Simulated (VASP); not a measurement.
# GaSb (F-43m) in VASP: further runs

The runs below take GaSb through single point, with PBE, PBEsol.

All numbers are computed with VASP 6.6.1; they aren't measurements. Logs are shortened: lines on timing, memory, paths and dates and some standing lists are left out, and cuts for length are marked.

**What was measured.**

From a printed reference work, data compilation, for a bulk crystal of GaSb at 4.2 K: band gap 0.811 eV (direct).

The results are compared with them further down.

**1. The cell of the first run**

It takes space group F-43m (No. 216, cubic). Conventional cell: a = 6.132 Å, b = 6.132 Å, c = 6.132 Å, α = 90.00°, β = 90.00°, γ = 90.00°. Within 3.5 Å of Ga (site symmetry -43m) lie 4 Sb at 2.66 Å. Sb (site symmetry -43m) has 4 Ga at 2.66 Å within 3.5 Å.

**2. Single point, PBE**

File INCAR:

```
ALGO = Normal ; EDIFF = 1E-6
ENCUT = 500 ; GGA = PE
GGA_COMPAT = F ; ISIF = 2
ISMEAR = 1 ; LASPH = T
LCHARG = T ; LELF = T
LREAL = F ; LVHAR = T
LWAVE = F ; NBANDS = 16
NELM = 120 ; PREC = Accurate
SIGMA = 0.5
```

File KPOINTS:

```
k-points
0
Gamma
  6 6 6
```

File POSCAR:

```
GaSb
1.0
    0.0000000000      3.0658848221      3.0658848221
    3.0658848221      0.0000000000      3.0658848221
    3.0658848221      3.0658848221      0.0000000000
Ga Sb
1 1
Direct
    0.0000000000      0.0000000000      0.0000000000
    0.2500000000      0.2500000000      0.2500000000
```

Potentials or basis: VASP PAW PBE potentials, release 64 (Ga_d, Sb).

Started as:

```sh
$ cat potpaw_PBE.64/Ga_d/POTCAR potpaw_PBE.64/Sb/POTCAR > POTCAR
$ mpirun -np 1 vasp_std > vasp.out
```

OUTCAR:

```text
EDIFF = 1E-6
   ENCUT = 500
   GGA = PE
   ISIF = 2
   ISMEAR = 1
   LASPH = T
   LREAL = F
   NELM = 120
   PREC = Accurate

 ion  position               nearest neighbor table
   1  0.000  0.000  0.000-   2 2.66   2 2.66   2 2.66   2 2.66
   2  0.250  0.250  0.250-   1 2.66   1 2.66   1 2.66   1 2.66

  LATTYP: Found a face centered cubic cell.
 ALAT       =     6.1317696442

  Lattice vectors:

 A1 = (   0.0000000000,   3.0658848221,   3.0658848221)
 A2 = (   3.0658848221,   0.0000000000,   3.0658848221)
 A3 = (   3.0658848221,   3.0658848221,   0.0000000000)

Analysis of symmetry for initial positions (statically):
=====================================================================
 Subroutine PRICEL returns:
 Original cell was already a primitive cell.

 Routine SETGRP: Setting up the symmetry group for a
 face centered cubic supercell.

 Subroutine GETGRP returns: Found 24 space group operations
 (whereof 24 operations were pure point group operations)
 out of a pool of 48 trial point group operations.

The static configuration has the point symmetry T_d .

Analysis of symmetry for dynamics (positions and initial velocities):
=====================================================================
 Subroutine PRICEL returns:
 Original cell was already a primitive cell.

 Routine SETGRP: Setting up the symmetry group for a
 face centered cubic supercell.

 Subroutine GETGRP returns: Found 24 space group operations
 (whereof 24 operations were pure point group operations)
 out of a pool of 48 trial point group operations.

The dynamic configuration has the point symmetry T_d .

 Subroutine INISYM returns: Found 24 space group operations
 (whereof 24 operations are pure point group operations),
 and found     1 'primitive' translations

----------------------------------------------------------------------------------------

                                     Primitive cell

  volume of cell :      57.6365

  direct lattice vectors                    reciprocal lattice vectors
     0.000000000  3.065884822  3.065884822    -0.163085057  0.163085057  0.163085057
     3.065884822  0.000000000  3.065884822     0.163085057 -0.163085057  0.163085057
     3.065884822  3.065884822  0.000000000     0.163085057  0.163085057 -0.163085057

  length of vectors
     4.335815896  4.335815896  4.335815896     0.282471604  0.282471604  0.282471604

  position of ions in fractional coordinates (direct lattice)
     0.000000000  0.000000000  0.000000000
     0.250000000  0.250000000  0.250000000

  ion indices of the primitive-cell ions
   primitive index   ion index
                 1           1
                 2           2

----------------------------------------------------------------------------------------

 KPOINTS: k-points

Automatic generation of k-mesh.
 Grid dimensions read from file:
 generate k-points for:    6    6    6

 Generating k-lattice:

  Cartesian coordinates                     Fractional coordinates (reciprocal lattice)
    -0.027180843  0.027180843  0.027180843     0.166666667  0.000000000  0.000000000
     0.027180843 -0.027180843  0.027180843     0.000000000  0.166666667  0.000000000
     0.027180843  0.027180843 -0.027180843     0.000000000  0.000000000  0.166666667

  Length of vectors
     0.047078601  0.047078601  0.047078601

  Shift w.r.t. Gamma in fractional coordinates (k-lattice)
     0.000000000  0.000000000  0.000000000

 Subroutine IBZKPT returns following result:
 ===========================================

 Found     16 irreducible k-points:

 Following reciprocal coordinates:
            Coordinates               Weight
  0.000000  0.000000  0.000000      1.000000
  0.166667  0.000000  0.000000      8.000000
  0.333333  0.000000  0.000000      8.000000
  0.500000  0.000000  0.000000      4.000000
  0.166667  0.166667  0.000000      6.000000
  0.333333  0.166667  0.000000     24.000000
[... 8 lines left out ...]
 -0.333333  0.333333  0.166667     24.000000
 -0.333333  0.500000  0.166667     12.000000
   k-points           NKPTS =     16   k-points in BZ     NKDIM =     16   number of bands    NBANDS=     16
   number of dos      NEDOS =    301   number of ions     NIONS =      2
   total plane-waves  NPLWV =  32768
   dimension x,y,z NGX =    32 NGY =   32 NGZ =   32
   dimension x,y,z NGXF=    64 NGYF=   64 NGZF=   64
   ions per type =               1   1
   NGX,Y,Z   is equivalent  to a cutoff of  12.27, 12.27, 12.27 a.u.
   NGXF,Y,Z  is equivalent  to a cutoff of  24.54, 24.54, 24.54 a.u.
 SYSTEM =  unknown system
   PREC   = accura    normal or accurate (medium, high low for compatibility)
   ISTART =      0    job   : 0-new  1-cont  2-samecut
   ICHARG =      2    charge: 1-file 2-atom 10-const
   ISPIN  =      1    spin polarized calculation?
   LNONCOLLINEAR =      F non collinear calculations
   LSORBIT =      F    spin-orbit coupling
   LASPH  =      T    aspherical Exc in radial PAW
   ENCUT  =  500.0 eV  36.75 Ry    6.06 a.u.   7.91  7.91  7.91*2*pi/ulx,y,z
   NELM   =    120;   NELMIN=  2; NELMDL= -5     # of ELM steps
   EDIFF  = 0.1E-05   stopping-criterion for ELM
   LREAL  =      F    real-space projection
   EDIFFG = 0.1E-04   stopping-criterion for IOM
   NSW    =      0    number of steps for IOM
   IBRION =     -1    ionic relax: 0-MD 1-quasi-New 2-CG
   NFREE  =      0    steps in history (QN), initial steepest desc. (CG)
   ISIF   =      2    stress and relaxation
   ISYM   =      2    0-nonsym 1-usesym 2-fastsym
   POTIM  = 0.5000    time-step for ionic-motion
   TEBEG  =    0.0;   TEEND  =   0.0 temperature during run
   PSTRESS=    0.0 pullay stress
   NELECT =      18.0000    total number of electrons
   NUPDOWN=      -1.0000    fix difference up-down
   EMIN   =  10.00;   EMAX   =-10.00  energy-range for DOS
   EFERMI =   0.00;   METHOD = LEGACY
   ISMEAR =     1;   SIGMA  =   0.50  broadening in eV -4-tet -1-fermi 0-gaus
   EFERMI_NEDOS =   21; number of points for ismear=-14 and -15
   IALGO  =     38    algorithm
   IMIX   =      4    mixing-type and parameters
     AMIX     =   0.40;   BMIX     =  1.00
     AMIX_MAG =   1.60;   BMIX_MAG =  1.00
  volume/ion in A,a.u.               =      28.82       194.48
  Fermi-wavevector in a.u.,A,eV,Ry     =   1.110708  2.098933 16.785125  1.233672
  Thomas-Fermi vector in A             =   2.247263
   LORBIT       =      0    0 simple, 1 ext, 2 COOP (PROOUT), +10 PAW based schemes
   GGA     = PE    functional components
   LHFCALC =     F    Hartree Fock is set to
   AEXX    =    0.0000 exact exchange contribution
   IVDW    =     0    specifies the selected vdW correction
   LEPSILON=     F    determine dielectric tensor
   LRPA    =     F    only Hartree local field effects (RPA)
 non-spin polarized calculation
 Methfessel and Paxton  Order N= 1 SIGMA  =   0.50
  energy-cutoff  :      500.00
  volume of cell :       57.64
 maximum number of plane-waves:      1484
   NGX = 15   NGY = 15   NGZ = 15

 number of electron      17.9999989 magnetization

 Free energy of the ion-electron system (eV)
  ---------------------------------------------------
  ext. energy  EPLUGINS =         0.00000000
  ---------------------------------------------------
  free energy    TOTEN  =        -7.32320421 eV

  energy without entropy =       -7.33431015  energy(sigma->0) =       -7.32690619

 E-fermi :   4.8669     XC(G=0):  -9.0536

 val. band max:        4.8096384162   @ k =   0.0000   0.0000   0.0000
 cond. band min:       5.1969827660   @ k =   0.5000   0.0000   0.0000
 fundamental gap:      0.3873443497
 Fermi energy:         4.8668635644

 k-point     1 :       0.0000    0.0000    0.0000
  band No.  band energies     occupation
      1     -10.2195      2.00000
      2     -10.2195      2.00000
      3     -10.2195      2.00000
      4     -10.1710      2.00000
      5     -10.1710      2.00000
      6      -6.6202      2.00000
[... 8 lines left out ...]
     15      13.3847     -0.00000
     16      13.3847     -0.00000

 k-point     2 :       0.1667    0.0000    0.0000
  band No.  band energies     occupation
      1     -10.2263      2.00000
      2     -10.2165      2.00000
      3     -10.2165      2.00000
      4     -10.1713      2.00000
      5     -10.1713      2.00000
      6      -6.3407      2.00000
[... 8 lines left out ...]
     15      12.4063     -0.00000
     16      12.4063     -0.00000

 k-point     3 :       0.3333    0.0000    0.0000
  band No.  band energies     occupation
      1     -10.2396      2.00000
      2     -10.2112      2.00000
      3     -10.2112      2.00000
      4     -10.1712      2.00000
      5     -10.1712      2.00000
      6      -5.5963      2.00000
[... 8 lines left out ...]
     15      12.9020     -0.00000
     16      12.9020     -0.00000

 k-point     4 :       0.5000    0.0000    0.0000
  band No.  band energies     occupation
      1     -10.2462      2.00000
      2     -10.2090      2.00000
      3     -10.2090      2.00000
      4     -10.1707      2.00000
      5     -10.1707      2.00000
      6      -5.0121      2.00000
[... 8 lines left out ...]
     15      14.6772     -0.00000
     16      14.6772     -0.00000
[... 172 lines left out ...]
 k-point    14 :       0.5000    0.3333    0.1667
  band No.  band energies     occupation
      1     -10.2508      2.00000
      2     -10.2053      2.00000
      3     -10.2025      2.00000
      4     -10.1762      2.00000
      5     -10.1696      2.00000
      6      -4.9588      2.00000
[... 8 lines left out ...]
     15      13.8195     -0.00000
     16      15.7670      0.00000

 k-point    15 :      -0.3333    0.3333    0.1667
  band No.  band energies     occupation
      1     -10.2538      2.00000
      2     -10.2047      2.00000
      3     -10.2000      2.00000
      4     -10.1754      2.00000
      5     -10.1707      2.00000
      6      -4.4365      2.00000
[... 8 lines left out ...]
     15      15.2139      0.00000
     16      15.4409      0.00000

 k-point    16 :      -0.3333    0.5000    0.1667
  band No.  band energies     occupation
      1     -10.2584      2.00000
      2     -10.2011      2.00000
      3     -10.1968      2.00000
      4     -10.1786      2.00000
      5     -10.1693      2.00000
      6      -4.1583      2.00000
[... 8 lines left out ...]
     15      14.8016     -0.00000
     16      16.1373      0.00000

------------------------ aborting loop because EDIFF is reached ----------------------------------------

  FORCE on cell =-STRESS in cart. coord.  units (eV):
  Direction    XX          YY          ZZ          XY          YZ          ZX
  --------------------------------------------------------------------------------------
  -------------------------------------------------------------------------------------
  Total        0.7443261      0.7443261      0.7443261     -0.0000000      0.0000000     -0.0000000
  in kB       20.6907551     20.6907551     20.6907551     -0.0000000      0.0000000     -0.0000000
  external PRESSURE =      20.6907551 kB  Pullay stress =       0.0000000 kB

 VOLUME and BASIS-vectors are now :
 -----------------------------------------------------------------------------
  energy-cutoff  :      500.00
  volume of cell :       57.64
      direct lattice vectors                 reciprocal lattice vectors
     0.000000000  3.065884822  3.065884822    -0.163085057  0.163085057  0.163085057
     3.065884822  0.000000000  3.065884822     0.163085057 -0.163085057  0.163085057
     3.065884822  3.065884822  0.000000000     0.163085057  0.163085057 -0.163085057

 POSITION                                       TOTAL-FORCE (eV/Angst)
 -----------------------------------------------------------------------------------
      0.00000      0.00000      0.00000         0.000000      0.000000      0.000000
      1.53294      1.53294      1.53294        -0.000000     -0.000000     -0.000000
 -----------------------------------------------------------------------------------
    total drift:                                0.000000      0.000000      0.000000

  FREE ENERGIE OF THE ION-ELECTRON SYSTEM (eV)
  ---------------------------------------------------
  free  energy   TOTEN  =        -7.3232042141 eV

  energy  without entropy=       -7.3343101460  energy(sigma->0) =       -7.32690619
```

Wall time 24 s (1 thread of Intel Xeon 8481C, shared host); peak memory 0.17 GiB.

Results:

| Quantity | Value |
| --- | --- |
| Free energy | -7.3232 eV |
| Pressure | 2.1 GPa |
| Band gap on the k mesh | zero (filled and empty bands touch) |

Caveat: semilocal functionals underestimate gaps, and a narrow one can read as zero; spin-orbit coupling is left out, which moves the levels of the heavy elements.

**3. Single point, PBE**

File INCAR:

```
ALGO     = Normal         # electronic algorithm
EDIFF    = 1E-6           # SCF threshold, eV
ENCUT    = 500            # plane-wave cutoff, eV
GGA      = PE             # functional
GGA_COMPAT= F            
ISIF     = 2              # what is computed and relaxed
ISMEAR   = -1             # smearing method
ISYM     = 0            
LASPH    = T              # aspherical terms in the spheres
LCHARG   = F              # write CHGCAR
LREAL    = F              # projectors in reciprocal space
LWAVE    = F              # write WAVECAR
NBANDS   = 16             # bands
NELM     = 120            # most SCF steps
PREC     = Accurate       # precision mode
SIGMA    = 0.02           # smearing width, eV
```

File KPOINTS:

```
Automatic mesh
0
Gamma
  6 6 6
  0 0 0.5
```

POSCAR is that of step 2.

Potentials or basis: VASP PAW PBE potentials, release 64 (Ga_d, Sb).

Started as:

```sh
$ cat potpaw_PBE.64/Ga_d/POTCAR potpaw_PBE.64/Sb/POTCAR > POTCAR
$ mpirun -np 1 vasp_std > vasp.out
```

It took 2.7 min on 1 thread of Intel Xeon (Emerald Rapids), shared host; peak memory 0.49 GiB.

It converged, with:

| Quantity | Value |
| --- | --- |
| Free energy | -7.3583 eV |
| Pressure | 2.0 GPa |
| Band gap on the k mesh | 0.56 eV (least direct gap 0.99 eV) |

Levels at points of the mesh, in eV from the valence-band top:
```csv
k point,band 7,band 8,band 9,band 10,band 11,band 12
"(0.00, 0.00, 0.08)",-1.20,0.00,0.00,0.99,3.07,3.07
```

Caveat: semilocal functionals underestimate gaps, and a narrow one can read as zero; spin-orbit coupling is left out, which moves the levels of the heavy elements; a shifted mesh leaves out Γ, where band edges can lie. A k mesh can miss the band edges.

(Continued in part 2 of 2.)

The gap in the log of VASP goes by the Fermi energy; the results here count the filled bands.